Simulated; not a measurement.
All-electron DFT: Sn

This is Sn placed on the sites of the diamond structure (one element), then sheared and rattled.

Computed with DFT, PBE, all-electron full-potential LAPW, scalar-relativistic valence, Dirac core shells, point nucleus (development build). 2×2×2 (shift 0.5, 0.5, 0.5 mesh steps) k-points (coarse, not zone-converged), Fermi–Dirac occupations at kT = 0.15 eV. For a metal, stress, forces and moments on so few k-points can be far from the converged ones. On this fcc-type cell the shift lowers the mesh's symmetry. Spin-restricted.

```
Sn
1.0
    -3.34324    0.09554    3.38388
    -0.18343    3.35395    3.29598
    -3.46021    3.55882   -0.02144
Sn
2
Direct
  0.15634 0.34533 0.48770
  0.33717 0.73130 0.67115
```

Problem. Predict the output of the run.

Solution. 
```
atom  Fx (eV/Å)  Fy (eV/Å)  Fz (eV/Å)
 Sn1      5.085      5.522      5.286
 Sn2     -5.085     -5.522     -5.286
```

Stress (GPa; xx, yy, zz, yz, xz, xy; compression positive): 10.70, 9.74, 12.00, 12.37, 17.30, 15.04.

```yaml
Pressure: 10.81 GPa
Largest_force: 9.181 eV/Å
```
